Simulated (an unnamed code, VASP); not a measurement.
CdSe in VASP and in the unnamed code

```
CELL_PARAMETERS angstrom
0.00000 3.06655 3.06655
3.06655 0.00000 3.06655
3.06655 3.06655 0.00000
ATOMIC_POSITIONS crystal
Cd 0.00000 0.00000 0.00000
Se 0.25000 0.25000 0.25000
```

Measurements of this composition are mostly on another form, of space group No. 186.

Alike in both runs: functional r2SCAN; k mesh 8 × 8 × 8; occupations gaussian, width 0.02 eV; no spin polarisation.

The unnamed code relaxed the structure, and its values are those at the end. VASP's run is a single point on that final structure, the one shown.

```csv
,VASP,unnamed code
version,VASP 6.6.1,unnamed code
potentials or method,"VASP PAW PBE potentials, release 64 (Cd, Se)","scalar-relativistic, plane waves, PAW"
plane-wave cutoff (eV),520,500
valence electrons in the cell,18,36
```

The unnamed code gave:

| Item | Value |
| --- | --- |
| gap on the k mesh at the Fermi level (eV) | 1.04 |
| least direct gap on the mesh (eV) | 1.04 |
| pressure (GPa) | 0.0 |

Q: Which values does VASP return?

A: gap on the k mesh at the Fermi level (eV): 1.03; least direct gap on the mesh (eV): 1.03; pressure (GPa): 0.3.

The functional is the same, so the differences come from potentials, cutoffs and numerics. The two sets of potentials don't hold the same shells in valence.

Caveats: the PAW data sets were made with another functional, which shifts forces and pressure a little (VASP). r2SCAN opens gaps a little over a GGA but as a rule still falls short of measured ones.

Run times:

- unnamed code: 40 s of wall time on 2 threads of an Arm Neoverse N1, started by `dft run input.yaml --threads 2 --pin off --max-ram 5120MiB --backend cpu --events-out ev --progress --plain --runs-dir out`.

Each run was timed once on a host shared with other jobs, which can slow it. The unnamed code's time covers its whole relaxation, of 5 steps. The unnamed code was a development build. These times show the scale of the cost.
